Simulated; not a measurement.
All cells below were computed with r2SCAN (plane-wave PAW, no spin polarisation, atoms fixed as given).

Task: Rank them by pressure, from most stretched to most compressed.
A.
GaGe (500 eV, 10×10×10 mesh on the cell that ran, as a rule the primitive one, gaussian 0.0378 eV)
```cif
data_structure
_symmetry_space_group_name_H-M 'F-43m'
_symmetry_Int_Tables_number 216
_cell_length_a 5.5930
_cell_length_b 5.5930
_cell_length_c 5.5930
_cell_angle_alpha 90.000
_cell_angle_beta 90.000
_cell_angle_gamma 90.000
_cell_volume 174.96
loop_
_atom_site_label
_atom_site_type_symbol
_atom_site_symmetry_multiplicity
_atom_site_Wyckoff_symbol
_atom_site_fract_x
_atom_site_fract_y
_atom_site_fract_z
_atom_site_occupancy
Ga1 Ga 4 a 0.00000 0.00000 0.00000 1
Ge1 Ge 4 d 0.25000 0.25000 0.75000 1
```
B.
HfSi (500 eV, 10×10×10 mesh on the cell that ran, as a rule the primitive one, fermi-dirac 0.1 eV)
```cif
data_structure
_symmetry_space_group_name_H-M 'Pm-3m'
_symmetry_Int_Tables_number 221
_cell_length_a 3.3027
_cell_length_b 3.3027
_cell_length_c 3.3027
_cell_angle_alpha 90.000
_cell_angle_beta 90.000
_cell_angle_gamma 90.000
_cell_volume 36.02
loop_
_atom_site_label
_atom_site_type_symbol
_atom_site_symmetry_multiplicity
_atom_site_Wyckoff_symbol
_atom_site_fract_x
_atom_site_fract_y
_atom_site_fract_z
_atom_site_occupancy
Si1 Si 1 b 0.50000 0.50000 0.50000 1
Hf1 Hf 1 a 0.00000 0.00000 0.00000 1
```
C.
PbI (500 eV, 7×7×2 mesh on the cell that ran, as a rule the primitive one, fermi-dirac 0.1 eV)
Space group C2/m (No. 12). a = 6.691 Å, b = 6.345 Å, c = 18.584 Å, α = 90.00°, β = 93.55°, γ = 90.00°
| atom | site | symmetry | x | y | z |
| --- | --- | --- | --- | --- | --- |
| Pb | 4i | m | 0.2213 | 0.5000 | 0.4056 |
| I | 4i | m | 0.7379 | 0.5000 | 0.4345 |

Result: B (-3.4 GPa), C (1.5 GPa), A (4.1 GPa).

Origins: PbI, a known structure type with other elements, at an estimated volume; GaGe, a known structure type with other elements, at an estimated volume; HfSi, a known structure type with other elements, at an estimated volume. Caveats for one or more cells: the exchange-correlation potential is rough where the density is thin.

Run times: 3 timed runs behind this (inputs of 2 to 4 atoms) took 15 s to 2.9 min of wall time each, on one thread (processor not recorded). The program was a development build.
